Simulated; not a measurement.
All numbers below come from DFT PBE, scalar-relativistic, plane waves, PAW. All cells share a 420 eV cutoff and Γ-centred k meshes spaced about 0.3 Å⁻¹ or finer (0.25 for metals, 2π included). No spin polarisation.

Relaxed forms of Si4S:

Cell 1.

```
Si S
1.0
     3.36005   -1.95278    0.00000
     3.36005    1.95278    0.00000
    -2.22762    0.00000    7.91932
Si S
4 1
Direct
  0.29339 0.29339 0.48510
  0.12141 0.12141 0.98011
  0.75526 0.75526 0.88300
  0.66121 0.66121 0.58327
  0.07873 0.07873 0.23152
```

Cell 2.

```
Si S
1.0
     1.95331    1.12774    8.12912
    -1.95331    1.12774    8.12912
     0.00000   -2.25548    8.12912
Si S
4 1
Direct
  0.91282 0.91282 0.91282
  0.08718 0.08718 0.08718
  0.45141 0.45141 0.45141
  0.54859 0.54859 0.54859
  0.00000 0.00000 0.00000
```

Q: How do gap and energy differ between these forms?

A: Gaps on the mesh: 0.53 eV for cell 1, none for cell 2. Lowest in energy is cell 1; cell 2 lies 102 meV/atom higher. The lowest form also has the widest gap. Counting Si atoms around S (those within 1.25 times the shortest such distance or 1.15 times the sum of covalent radii): cell 1 (Cm, 20.8 Å³/atom) has S 2 and Si–Si nets (shortest 2.37 Å); cell 2 (R-3m, 21.5 Å³/atom) has S 2 and Si–Si nets (shortest 2.37 Å).

Gaps are read on each cell's k mesh and can be smaller between its points; Kohn–Sham gaps at this level usually fall short of measured ones, and a small gap can close altogether. The zero gap of R-3m may come from the functional, which often closes small gaps, or the cell may be a true semimetal. With atoms moved at random, cell 1 ended within 5 meV/atom of its own energy, in a cell of lower symmetry. Other cells relaxed within their symmetry can be saddle points. Some structure types and database cells were kept out of the candidates from the start, so a known form may be missing.

Timing: of two of the runs behind this (PBE cell relaxation; inputs of 5 atoms), the shorter took 75 s of wall time and the longer 2 min, on one thread of Intel Xeon at 2.7 GHz. Launch command: `dft run input.yaml --threads 1 --pin off --max-ram 2560MiB --backend cpu --events-out ev --progress --plain --runs-dir out`. The hosts were shared with other jobs. The program was a development build.
